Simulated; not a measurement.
**Relaxation: BAu**

The command:

```bash
dft run input.yaml --threads 2 --pin off --max-ram 2560MiB --backend cpu --events-out ev --progress --plain --runs-dir out
```

Input:

```yaml
crystal:
  lattice:
    - [2.90558132, -0.00172364, -0.00151792]
    - [-0.00172364, 2.90649407, 2.596e-05]
    - [-0.00151792, 2.596e-05, 2.90915542]
  atoms:
    - { symbol: Au, position: [0.033104, 0.025797, 0.025547] }
    - { symbol: B, position: [0.489488, 0.468083, 0.454505] }
kpoints:
  mp_grid: { grid: [6, 6, 6], shift: [0.5, 0.0, 0.0] }
magnetization:
  spin_polarized: false
scf:
  occupations: { method: fermi_dirac }
  lower_state_search: "off"
hamiltonian:
  pseudopotentials: { kind: paw }
  xc: r2scan
basis:
  ecutwfc: 500
  fft_grid_basis: typed
relax:
  max_steps: 60
  cell: { p_target: 0.0 }
output:
  forces: true
  stress: true
  eigenvalues: true
  bader: true
  populations: true
  elf: true
  write_potential: true
  volumetric_format: npy
  dos:
    e_range: [-12, 8]
    de: 0.05
    projected: { site_lists: { Au: [Au], B: [B] } }
checkpoint:
  read: saved_state
```

Origin of the cell: a known structure type with other elements, at an estimated volume, so it need not be a known compound.

The smearing width isn't typed, so it takes its default of 0.1 eV.

The saved state is a converged single point of the same cell.

Steps («new basis» is an SCF on plane waves selected anew at the same cell):

```tsv
step	ΔF (meV/atom)	max force component (eV/Å)	P (GPa)	volume (Å³)	SCF iterations	step was
1	0.0	0.079	6.05	24.57	5	accepted
3	-61.9	0.330	-4.97	27.03	8	accepted
5	-182.3	0.379	-6.95	28.07	8	accepted
7	-345.6	0.142	-2.16	27.22	7	accepted
9	-406.1	0.102	1.49	26.88	9	accepted
11	-419.7	0.068	-3.57	27.48	8	accepted
13	-425.6	0.042	2.38	26.58	11	accepted
15	-430.9	0.137	0.66	27.29	7	accepted
17	-461.8	0.352	0.42	28.59	9	accepted
19	-489.1	0.798	1.37	29.31	7	rejected
21	-518.6	0.126	-0.35	29.14	7	accepted
23	-524.6	0.072	0.34	29.19	9	accepted
25	-526.8	0.006	-0.11	29.25	9	accepted
27	-527.2	0.007	0.01	29.26	8	accepted
29	-527.4	0.012	-0.11	29.30	7	rejected
31	-527.7	0.015	0.00	29.29	7	accepted
33	-563.0	0.004	3.07	29.29	8	new basis
35	-586.5	0.058	1.69	29.84	7	accepted
37	-589.6	0.011	0.00	30.27	9	accepted
39	-590.3	0.053	0.03	30.31	8	accepted
41	-592.7	0.063	-0.12	30.36	9	accepted
43	-595.2	0.017	-0.15	30.41	6	accepted
45	-595.3	0.001	-0.05	30.39	5	accepted
47	-596.1	0.002	0.02	30.37	7	new basis
49	-596.1	0.001	0.00	30.38	6	new basis
```

The starting structure.

Space group P1 (No. 1); the run's cell has a = 2.906 Å, b = 2.906 Å, c = 2.909 Å, α = 90.00°, β = 90.06°, γ = 90.07°. Shortest distances: Au–B 2.23 Å, Au–Au 2.91 Å, B–B 2.91 Å.

The relaxed structure.

Space group Cm (No. 8); the run's cell has a = 3.456 Å, b = 3.499 Å, c = 3.499 Å, α = 63.73°, β = 87.00°, γ = 120.81°. Shortest distances: Au–B 2.13 Å, Au–Au 3.44 Å, B–B 3.44 Å.

```
CELL_PARAMETERS angstrom
3.30970 -0.97195 0.21710
-0.97184 3.25300 0.84712
0.21790 0.84853 3.38762
ATOMIC_POSITIONS crystal
Au 0.14593 0.99809 0.10653
B 0.37666 0.49579 0.37352
```

| Property | Result |
| --- | --- |
| Free energy lowered by | 596.1 meV/atom |
| Volume change | 23.66 % |
| Final pressure | 0.00 GPa |
| Relaxation steps listed | 49 |
| Gap on the mesh | none (metal) |

Caveats: no spin-orbit coupling, though heavy elements are present; the k mesh is coarse if the cell is a metal.

It ran for 6.3 min on 2 threads of Arm Neoverse V1 (shared host), peak memory 0.47 GiB, from a saved density.
